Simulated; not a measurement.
**Kick test of a cell of MgZnTe2**

The cell was found from a structure generator's guess, not taken from experiment.

These are results of DFT PBE, scalar-relativistic, plane waves, PAW, not measurements. Plane waves to 420 eV, a k mesh through Γ of 6×6×4 on the computed 4-atom cell and Gaussian smearing (0.02 eV); no spin polarisation.

The cell below (4 atoms, space group P-4m2 (No. 115)) is relaxed within its symmetry.

```
Mg Zn Te
1.0
     4.47575    0.00000    0.00000
     0.00000    4.47575    0.00000
     0.00000    0.00000    6.38580
Mg Zn Te
1 1 2
Direct
  0.50000 0.50000 0.50000
  0.00000 0.00000 0.00000
  0.50000 0.00000 0.76401
  0.00000 0.50000 0.23599
```

For the test a repeat of it with 8 atoms (edges 4.48, 6.39, 8.95 Å) was strained at random (σ = 1.5 % a component), the atoms were moved at random (σ = 0.05 Å), and all was relaxed again on a coarse 4×2×2 mesh (in the run’s order of axes) with 0.10 eV smearing, with no symmetry imposed.

These runs have no spin–orbit coupling, which can matter for Te.

Problem. What happens?

Solution. It returns, within 1 meV/atom of the unmoved cell on that mesh and with the same symmetry when read at 0.1 Å (Pc at 0.01 Å, so small strains and shifts remain). So it is stable against the distortions that fit this cell and that this random move excites. Modes that don't fit the cell aren't tested.

Wall times, where recorded: PBE single point (8 atoms), 4.9 s; PBE cell relaxation (2 runs, 4 to 8 atoms), 17 to 24 s each. They ran on one thread of AMD EPYC 9R45 (Zen 5). Launch command: `dft run input.yaml --threads 1 --pin off --max-ram 2560MiB --backend cpu --events-out ev --progress --plain --runs-dir out`. Each time covers all that its run computed. The hosts were shared with other jobs. The program was a development build.
